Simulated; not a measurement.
# LiCl (001) on Pb(100): work function and capacitance, part 2 of 5

Wanted: Δφ, ε and EOT of LiCl (001) on Pb(100).

Plane-wave DFT, PBE-D3(BJ), built-in PAW.

So far, work function, upper face (eV): step 2 (the bare metal) 3.90.

## (3) Film on the metal, relaxed, 6 atoms, units 1

System of this step: 1 unit of LiCl (001) on Pb(100). The cell holds 6 atoms: 4 Pb, 1 Li and 1 Cl. Its edges and angles: a = 3.635 Å, b = 3.635 Å, c = 28.082 Å, α = 90.0°, β = 90.0°, γ = 90.0°. Regions: metal, 4 atoms (4 Pb); film, 2 atoms (1 Li and 1 Cl). Vacuum lies along c.

The structure is relaxed first, because levels and dipoles at a surface follow the positions of the outer atoms.

Input file input.yaml:

```yaml
crystal:
  lattice:
    - [3.63452886, 0.0, 0.0]
    - [0.0, 3.63452886, 0.0]
    - [0.0, 0.0, 28.0816041098]
  atoms:
    - { symbol: Pb, position: [0.5, 0.5, 0.3204945118] }
    - { symbol: Pb, position: [0.0, 0.0, 0.4060143665] }
    - { symbol: Pb, position: [0.5, 0.5, 0.4915342212] }
    - { symbol: Pb, position: [0.0, 0.0, 0.5770540759] }
    - { symbol: Li, position: [0.0, 0.0, 0.6795054882] }
    - { symbol: Cl, position: [0.5, 0.5, 0.6795054882] }
kpoints:
  mp_grid: { grid: [10, 10, 1] }
hamiltonian:
  xc: pbe
  dispersion: d3bj
scf:
  occupations: { method: fermi_dirac, width: 0.1 }
  convergence: { dr2_threshold: 1.0e-09 }
efield:
  axis: 3
  dipole_correction: true
  ramp_position: 0.97
  ramp_width: 0.06
relax:
  f_tol: 0.01
  max_steps: 90
  constraints: [{ sites: [0, 1] }]
output:
  write_potential: true
  write_density: true
  volumetric_format: npy
```

Started as:

```bash
$ dft run input.yaml --threads 4 --pin off --max-ram 8192MiB --backend cpu --events-out ev --progress --plain --runs-dir out
```

Numbers of over 12 decimals in the logs are rounded to 6 here.

The log of the run:

```text
[...]
Crystal: 6 atoms, lattice volume = 370.952 Å³
Basis set: ecut = 420 eV, 7197 PW (Γ), exchange–correlation on 50×50×384 points (8 copies of the dense FFT grid, shifted against one another)
Bands: 40, of which v1, the nominal top of the filled ones, is band 33 counted from 1 (32 counted from 0)
Symmetry: 8 space group operations
[...]
k-points: 21 of 100
[...]
SCF iter   1: F=—  HF=-48914.126572 eV  |F-HF|=—  |Δ(HF+E_count)|=         —  Δρ=1.25e-3  dr2=5.98e-2  ethr=1.77e-3  p=0.017 e·Å  D=8.35e-3 V/Å  ΔV_dip=-0.23 eV  dr2_dipole=6.75e-3  V_vac-E_F(+/−)=3.44/3.67 eV  ⟨swp⟩=8.8  Hψ=4192  notcnv=0
[...]
SCF iter   9: F=-48914.120932 eV  HF=-48914.120932 eV  |F-HF|=7.79e-10  |Δ(HF+E_count)|=   6.27e-9  Δρ=2.39e-7  dr2=3.25e-10  ethr=1.52e-12  p=0.015 e·Å  D=7.36e-3 V/Å  ΔV_dip=-0.21 eV  dr2_dipole=2.85e-11  V_vac-E_F(+/−)=3.67/3.87 eV  ⟨swp⟩=6.2  Hψ=5433  notcnv=0
SCF 1 converged in 9 iterations: F = -48914.120932 eV  dr2 = 3.25e-10
[...]
relax step   1: F+E_penalty+E_count = -48914.12093165 eV  Δ(F+E_penalty+E_count) = +0.000e0 eV  max|allowed force component| = 8.169e-1 eV/Å  Δτ_max = 0.0000 Å  (9 SCF iters, accepted)
[...]
SCF iter   9: F=-48914.225137 eV  HF=-48914.225137 eV  |F-HF|=1.12e-9  |Δ(HF+E_count)|=   3.76e-9  Δρ=2.17e-7  dr2=2.80e-10  ethr=1.52e-12  p=-0.034 e·Å  D=-1.68e-2 V/Å  ΔV_dip=0.47 eV  dr2_dipole=5.21e-11  V_vac-E_F(+/−)=4.40/3.92 eV  ⟨swp⟩=8.8  Hψ=5384  notcnv=0
SCF 2 converged in 9 iterations: F = -48914.225137 eV  dr2 = 2.80e-10
relax step   2: F+E_penalty+E_count = -48914.22513690 eV  Δ(F+E_penalty+E_count) = -1.042e-1 eV  max|allowed force component| = 1.900e-1 eV/Å  Δτ_max = 0.1950 Å  (9 SCF iters, accepted)
SCF iter   1: F=—  HF=-48914.249377 eV  |F-HF|=—  |Δ(HF+E_count)|=         —  Δρ=1.65e-3  dr2=6.26e-2  ethr=1.13e-3  p=-0.034 e·Å  D=-1.68e-2 V/Å  ΔV_dip=0.47 eV  dr2_dipole=1.46e-2  V_vac-E_F(+/−)=4.37/3.90 eV  ⟨swp⟩=4.0  Hψ=1877  notcnv=0  defer=7
[...]
SCF iter   9: F=-48914.243757 eV  HF=-48914.243757 eV  |F-HF|=6.91e-10  |Δ(HF+E_count)|=   7.71e-9  Δρ=1.80e-7  dr2=9.98e-11  ethr=1.52e-12  p=-0.019 e·Å  D=-9.44e-3 V/Å  ΔV_dip=0.27 eV  dr2_dipole=3.91e-12  V_vac-E_F(+/−)=4.18/3.92 eV  ⟨swp⟩=8.3  Hψ=5174  notcnv=0
SCF 3 converged in 9 iterations: F = -48914.243757 eV  dr2 = 9.98e-11
relax step   3: F+E_penalty+E_count = -48914.24375681 eV  Δ(F+E_penalty+E_count) = -1.862e-2 eV  max|allowed force component| = 9.205e-2 eV/Å  Δτ_max = 0.1720 Å  (9 SCF iters, accepted)
[...]
relax step   4: F+E_penalty+E_count = -48914.24972244 eV  Δ(F+E_penalty+E_count) = -5.966e-3 eV  max|allowed force component| = 4.976e-2 eV/Å  Δτ_max = 0.1704 Å  (9 SCF iters, accepted)
[...]
relax step   5: F+E_penalty+E_count = -48914.25120289 eV  Δ(F+E_penalty+E_count) = -1.480e-3 eV  max|allowed force component| = 1.661e-2 eV/Å  Δτ_max = 0.0454 Å  (8 SCF iters, accepted)
SCF iter   1: F=—  HF=-48914.251678 eV  |F-HF|=—  |Δ(HF+E_count)|=         —  Δρ=2.16e-4  dr2=7.13e-4  ethr=1.44e-5  p=-0.007 e·Å  D=-3.51e-3 V/Å  ΔV_dip=0.10 eV  dr2_dipole=2.72e-5  V_vac-E_F(+/−)=4.01/3.91 eV  ⟨swp⟩=3.1  Hψ=1673  notcnv=0  defer=8
[...]
SCF iter   7: F=-48914.251400 eV  HF=-48914.251400 eV  |F-HF|=3.42e-10  |Δ(HF+E_count)|=   5.25e-9  Δρ=1.70e-7  dr2=2.12e-10  ethr=1.52e-12  p=-0.007 e·Å  D=-3.62e-3 V/Å  ΔV_dip=0.10 eV  dr2_dipole=1.93e-11  V_vac-E_F(+/−)=4.02/3.91 eV  ⟨swp⟩=8.1  Hψ=5221  notcnv=0
SCF 6 converged in 7 iterations: F = -48914.251400 eV  dr2 = 2.12e-10
relax step   6: F+E_penalty+E_count = -48914.25139984 eV  Δ(F+E_penalty+E_count) = -1.969e-4 eV  max|allowed force component| = 1.948e-3 eV/Å  Δτ_max = 0.0166 Å  (7 SCF iters, accepted)
NSCF: frozen V_eff on 21 k-points
[...]
SCF converged after 7 iterations
Free energy (F): -48914.251400 eV
[...]
Internal energy: -48914.195899 eV  (E = F + TS)
E sigma→0 (E₀):  -48914.223650 eV
Entropy (-TS):   -0.055501 eV (-9.250 meV/atom)
Fermi energy:    1.695304 eV
Dipole field:    D = -0.003627 V/Å  (p = -0.007436 e·Å, saw-weighted, corrected)
Work function:   Φ+ = 4.0151 eV   Φ− = 3.9132 eV
[...]
--- Forces (eV/Å), atoms counted from 1 ---
  atom   1  Pb    -0.00000000     0.00000000     0.22586441
  atom   2  Pb    -0.00000000     0.00000000    -0.22794313
  atom   3  Pb     0.00000000     0.00000000    -0.00193031
  atom   4  Pb     0.00000000     0.00000000     0.00194773
  atom   5  Li     0.00000000     0.00000000     0.00190462
  atom   6  Cl     0.00000000     0.00000000     0.00015524
  max |Σ_I F_I| component: 1.44e-6 eV/Å
--- Band table (eV; the first three rows and the last of 21) ---
  k-point 0: bands = [... 29 lower, -0.2133, 1.5623, 3.5783, 3.5783, 3.5957, 4.5449, 4.5449, 4.7443, ... 3 higher]
  k-point 1: bands = [... 29 lower, -0.1179, 1.3390, 2.6261, 3.0610, 3.7113, 4.5298, 4.5747, 4.6616, ... 3 higher]
  k-point 2: bands = [... 29 lower, 0.0053, 0.4518, 1.2469, 2.2943, 3.3946, 4.1021, 4.4840, 4.9758, ... 3 higher]
  k-point 20: bands = [... 29 lower, -1.1622, -1.1622, -0.1917, -0.1917, 1.6905, 1.6905, 2.2333, 2.3482, ... 3 higher]
--- Relaxed structure (6 steps of the walk, 6 accepted, 0 SCFs on fresh bases) ---
  F+E_penalty+E_count = -48914.25139984 eV   max|allowed force component| = 1.948e-3 eV/Å
  atoms:
    - { symbol: Pb, position: [0.500000, 0.500000, 0.320495] }
    - { symbol: Pb, position: [0.0, 0.0, 0.406014] }
    - { symbol: Pb, position: [0.500000, 0.500000, 0.495499] }
    - { symbol: Pb, position: [0, 0.0, 0.574405] }
    - { symbol: Li, position: [0, 0.0, 0.694987] }
    - { symbol: Cl, position: [0.500000, 0.500000, 0.695668] }
```

Elapsed: 38 s, on 4 threads of Arm Neoverse V2, shared host; peak memory 0.65 GiB.

The steps of the relaxation:

| step | energy less that of the first step (eV) | largest force component (eV/Å) |
| --- | --- | --- |
| 1 | 0.0000 | 0.8169 |
| 2 | -0.1042 | 0.1900 |
| 3 | -0.1228 | 0.0921 |
| 4 | -0.1288 | 0.0498 |
| 5 | -0.1303 | 0.0166 |
| 6 | -0.1305 | 0.0019 |

Forces are held to the 8 operations that the run works with; a distortion that breaks them can't arise in this run.

The atoms that moved most (Å):

| atom | dx | dy | dz | length |
| --- | --- | --- | --- | --- |
| Cl6 | 0.000 | 0.000 | 0.454 | 0.454 |
| Li5 | 0.000 | 0.000 | 0.435 | 0.435 |
| Pb3 | 0.000 | 0.000 | 0.111 | 0.111 |
| Pb4 | 0.000 | 0.000 | -0.074 | 0.074 |

Final coordinates:

```cif
data_structure
_symmetry_space_group_name_H-M 'P 1'
_symmetry_Int_Tables_number 1
_cell_length_a 3.6345
_cell_length_b 3.6345
_cell_length_c 28.0816
_cell_angle_alpha 90.000
_cell_angle_beta 90.000
_cell_angle_gamma 90.000
_cell_volume 370.95
loop_
_atom_site_label
_atom_site_type_symbol
_atom_site_fract_x
_atom_site_fract_y
_atom_site_fract_z
_atom_site_occupancy
Pb1 Pb 0.50000 0.50000 0.32049 1
Pb2 Pb 0.00000 0.00000 0.40601 1
Pb3 Pb 0.50000 0.50000 0.49550 1
Pb4 Pb 0.00000 0.00000 0.57440 1
Li5 Li 0.00000 0.00000 0.69499 1
Cl6 Cl 0.50000 0.50000 0.69567 1
```

This step gave:

| Quantity | Value |
| --- | --- |
| energy at zero smearing | -48914.2236 eV |
| work function, upper face | 4.015 eV |
| work function, lower face | 3.913 eV |
| dipole along the normal | -0.007436 e·Å |
| step between the vacuum levels | 0.1018 eV |

Running mean over 2.402 and then 2.57 Å of the planar mean; the ramp of the sawtooth is left out. Table of electron's electrostatic potential energy less the Fermi level by z:

| z (Å) | electron's electrostatic potential energy less the Fermi level (eV) |
| --- | --- |
| 4 | 3.91 |
| 5 | 3.88 |
| 6 | 3.58 |
| 7 | 1.83 |
| 8 | -1.33 |
| 9 | -4.04 |
| 10 | -4.96 |
| 11 | -4.94 |
| 12 | -4.76 |
| 13 | -4.80 |
| 14 | -5.29 |
| 15 | -5.58 |
| 16 | -4.69 |
| 17 | -2.26 |
| 18 | -1.03 |
| 19 | -1.45 |
| 20 | -1.18 |
| 21 | 1.23 |
| 22 | 3.41 |
| 23 | 3.98 |
| 24 | 4.01 |
| 25 | 4.01 |

The relaxation took 6 steps and lowered the energy by 0.13 eV; the largest force on the free atoms ends at 0.0019 eV/Å.

The work function is now 4.02 eV, +0.12 eV from the bare metal.

## (4) Atoms held, 6 atoms, units 1, field 0.1 V/Å

A sawtooth potential applies the field, turning back in the middle of the vacuum. With the dipole correction the typed value is the field outside the slab. The induced dipole is small, so the SCF threshold is tight.

Input file input.yaml:

```yaml
crystal:
  lattice:
    - [3.63452886, 0.0, 0.0]
    - [0.0, 3.63452886, 0.0]
    - [0.0, 0.0, 28.0816041098]
  atoms:
    - { symbol: Pb, position: [0.5, 0.5, 0.3204945118] }
    - { symbol: Pb, position: [0.0, 0.0, 0.4060143665] }
    - { symbol: Pb, position: [0.5, 0.5, 0.4954987397] }
    - { symbol: Pb, position: [0.0, 0.0, 0.5744049458] }
    - { symbol: Li, position: [0.0, 0.0, 0.6949865936] }
    - { symbol: Cl, position: [0.5, 0.5, 0.6956678712] }
kpoints:
  mp_grid: { grid: [10, 10, 1] }
hamiltonian:
  xc: pbe
  dispersion: d3bj
scf:
  occupations: { method: fermi_dirac, width: 0.1 }
  convergence: { dr2_threshold: 1.0e-10 }
efield:
  axis: 3
  dipole_correction: true
  ramp_position: 0.97
  ramp_width: 0.06
  amplitude: 0.1
output:
  write_potential: true
  write_density: true
  volumetric_format: npy
```

The log of the run:

```text
[...]
Crystal: 6 atoms, lattice volume = 370.952 Å³
Basis set: ecut = 420 eV, 7197 PW (Γ)
Bands: 40, of which v1, the nominal top of the filled ones, is band 33 counted from 1 (32 counted from 0)
Symmetry: 8 space group operations
[...]
k-points: 21 of 100
[...]
SCF iter  12: F=-48914.255255 eV  HF=-48914.255255 eV  |F-HF|=5.09e-11  |Δ(HF+E_count)|=  1.09e-10  Δρ=6.03e-8  dr2=1.91e-11  ethr=1.00e-12  p=0.084 e·Å  D=4.08e-2 V/Å  ΔV_dip=-1.15 eV  dr2_dipole=1.11e-14  V_vac-E_F(+/−)=4.71/3.27 eV  ⟨swp⟩=7.0  Hψ=2542  notcnv=0
SCF 1 converged in 12 iterations: F = -48914.255255 eV  dr2 = 1.91e-11
[...]
SCF converged after 12 iterations
Free energy (F): -48914.255255 eV
[...]
Internal energy: -48914.199857 eV  (E = F + TS)
E sigma→0 (E₀):  -48914.227556 eV
Entropy (-TS):   -0.055397 eV (-9.233 meV/atom)
Fermi energy:    1.658292 eV
Dipole field:    D = 0.040780 V/Å  (p = 0.083600 e·Å, saw-weighted, corrected)
Work function:   not extracted (applied field tilts the vacuum); planar V_es + V_field profile in the machine report
[...]
--- Band table (eV; the first three rows and the last of 21) ---
  k-point 0: bands = [... 29 lower, -0.2486, 1.5249, 3.5415, 3.5415, 3.5517, 4.5075, 4.5075, 4.8325, ... 3 higher]
  k-point 1: bands = [... 29 lower, -0.1540, 1.3031, 2.5832, 3.0279, 3.6746, 4.4342, 4.6146, 4.6243, ... 3 higher]
  k-point 2: bands = [... 29 lower, -0.0338, 0.4192, 1.2081, 2.2578, 3.3503, 4.0653, 4.4460, 4.9617, ... 3 higher]
  k-point 20: bands = [... 29 lower, -1.1988, -1.1988, -0.2289, -0.2289, 1.6532, 1.6532, 2.1992, 2.3103, ... 3 higher]
```

The job ended after 11 s (4 threads; peak memory 0.66 GiB; 44 s of CPU time).

In the SCF lines HF is the Harris–Foulkes energy and dr2 the Hartree energy of the density residual, in eV; the loop may stop once dr2 is under the threshold and the program's other checks hold. Hψ counts applications of the Hamiltonian.

This step gave:

| Item | Value |
| --- | --- |
| energy at zero smearing | -48914.2276 eV |
| dipole along the normal | 0.08360 e·Å |

The dipole is 0.0836 e·Å.

## (5) Single point, 6 atoms, units 1, field -0.1 V/Å

Edit input.yaml of step 4 so:

```diff
@@ -25,3 +25,3 @@
   ramp_width: 0.06
-  amplitude: 0.1
+  amplitude: -0.1
 output:
```

The log of the run:

```text
[...]
Crystal: 6 atoms, lattice volume = 370.952 Å³
Basis set: ecut = 420 eV, 7197 PW (Γ)
Bands: 40, of which v1, the nominal top of the filled ones, is band 33 counted from 1 (32 counted from 0)
Symmetry: 8 space group operations
[...]
k-points: 21 of 100
[...]
SCF iter  12: F=-48914.256737 eV  HF=-48914.256737 eV  |F-HF|=2.91e-11  |Δ(HF+E_count)|=  9.46e-11  Δρ=5.80e-8  dr2=2.10e-11  ethr=1.00e-12  p=-0.098 e·Å  D=-4.80e-2 V/Å  ΔV_dip=1.35 eV  dr2_dipole=3.07e-13  V_vac-E_F(+/−)=3.26/4.51 eV  ⟨swp⟩=6.8  Hψ=2375  notcnv=0
SCF 1 converged in 12 iterations: F = -48914.256737 eV  dr2 = 2.10e-11
[...]
SCF converged after 12 iterations
Free energy (F): -48914.256737 eV
[...]
Internal energy: -48914.201133 eV  (E = F + TS)
E sigma→0 (E₀):  -48914.228935 eV
Entropy (-TS):   -0.055604 eV (-9.267 meV/atom)
Fermi energy:    1.730837 eV
Dipole field:    D = -0.047954 V/Å  (p = -0.098307 e·Å, saw-weighted, corrected)
Work function:   not extracted (applied field tilts the vacuum); planar V_es + V_field profile in the machine report
[...]
--- Band table (eV; the first three rows and the last of 21) ---
  k-point 0: bands = [... 29 lower, -0.1793, 1.5978, 3.6135, 3.6135, 3.6310, 4.5807, 4.5807, 4.5901, ... 3 higher]
  k-point 1: bands = [... 29 lower, -0.0832, 1.3732, 2.6670, 3.0924, 3.7466, 4.4910, 4.6103, 4.6974, ... 3 higher]
  k-point 2: bands = [... 29 lower, 0.0427, 0.4829, 1.2843, 2.3292, 3.4355, 4.1373, 4.5186, 4.8782, ... 3 higher]
  k-point 20: bands = [... 29 lower, -1.1270, -1.1270, -0.1559, -0.1559, 1.7264, 1.7264, 2.2657, 2.3845, ... 3 higher]
```

Elapsed: 11 s, on 4 threads; peak memory 0.68 GiB.

This step gave:

```yaml
energy_at_zero_smearing: -48914.2289 eV
dipole_along_the_normal: -0.09831 e·Å
```

The dipole is -0.0983 e·Å.

## (6) Response with the atoms held, 6 atoms, units 1

This step: plane-wave DFT, PBE-D3(BJ), built-in PAW; a film on a metal in a field, atoms held.

The two fields give this film's response with the atoms held: the electronic part.

This step gave:

```yaml
equivalent_conductor_thickness_p_eps_0ae: 12.46 Å
distance_between_the_outer_atoms: 10.54 Å
vacuum_equivalent_thickness: -0.1974 Å
film_thickness: 3.405 Å
```

Local field over the applied field, running mean. From the potentials at -0.1 and 0.1 V/Å; running mean over 2.402 and then 2.57 Å. The local field over applied field by z:

| z (Å) | local field over applied field |
| --- | --- |
| 5 | 0.957 |
| 6 | 0.838 |
| 7 | 0.596 |
| 8 | 0.299 |
| 9 | 0.0842 |
| 10 | -0.00145 |
| 11 | -0.00560 |
| 12 | 0.00876 |
| 13 | 0.0104 |
| 14 | -0.00166 |
| 15 | 0.00226 |
| 16 | 0.0686 |
| 17 | 0.189 |
| 18 | 0.280 |
| 19 | 0.318 |
| 20 | 0.425 |
| 21 | 0.651 |
| 22 | 0.867 |
| 23 | 0.972 |

Electrons, planar mean, per unit field. The induced electron density by z:

| z (Å) | induced electron density (e/Å³ per V/Å) |
| --- | --- |
| 4.5 | 5.6e-5 |
| 5.0 | 1.3e-4 |
| 5.5 | 2.9e-4 |
| 6.0 | 6.1e-4 |
| 6.5 | 0.00123 |
| 7.0 | 0.00223 |
| 7.5 | 0.00318 |
| 8.0 | 0.00262 |
| 8.5 | 5.8e-4 |
| 9.0 | 5.1e-5 |
| 9.5 | -1.9e-5 |
| 10.0 | 4.7e-4 |
| 10.5 | -2.8e-5 |
| 11.0 | -3.0e-4 |
| 11.5 | -3.4e-4 |
| 12.0 | -1.5e-4 |
| 12.5 | -6.8e-5 |
| 13.0 | 2.1e-4 |
| 13.5 | 2.4e-4 |
| 14.0 | 3.8e-4 |
| 14.5 | 3.3e-5 |
| 15.0 | -4.2e-4 |
| 15.5 | -6.8e-5 |
| 16.0 | -1.2e-4 |
| 16.5 | -6.1e-4 |
| 17.0 | -0.00189 |
| 17.5 | -0.00211 |
| 18.0 | -3.2e-4 |
| 18.5 | 0.00176 |
| 19.0 | 0.00146 |
| 19.5 | 4.2e-5 |
| 20.0 | -0.00165 |
| 20.5 | -0.00344 |
| 21.0 | -0.00236 |
| 21.5 | -0.00108 |
| 22.0 | -4.3e-4 |
| 22.5 | -1.6e-4 |
| 23.0 | -5.4e-5 |
| 23.5 | -1.8e-5 |

By hand: between -0.1 and 0.1 V/Å the dipole changes by 0.1819 e·Å, a slope of 0.9095 e·Å²/V. A perfect conductor of thickness t has p = ε₀AEt, so t = 180.95 × 0.9095 / 13.210 = 12.46 Å (e/ε₀ = 180.95 V·Å, A in Å²).

From the metal's top layer to the film's top atom it is 3.4 Å, gap included. Seen from far outside, the potential is that of a bare conductor whose surface lies 0.20 Å over the top atom: the vacuum-equivalent thickness, -0.20 Å.

(Continued in part 3 of 5.)

[Logs are printed without paths, hosts, clocks, repeated set-up lines and the standing remarks that a program may print on its own settings, such as how far it seeks lower states.]

[Hosts, paths, dates, database ids (printed as entryN), source tags and the programs' standing remarks are cut or masked in the printed files.]

[Maps of the electrostatic potential energy from the program leave out the sawtooth potential of an applied field or a dipole correction, so their vacuum need not be flat; planar profiles and work functions include it.]
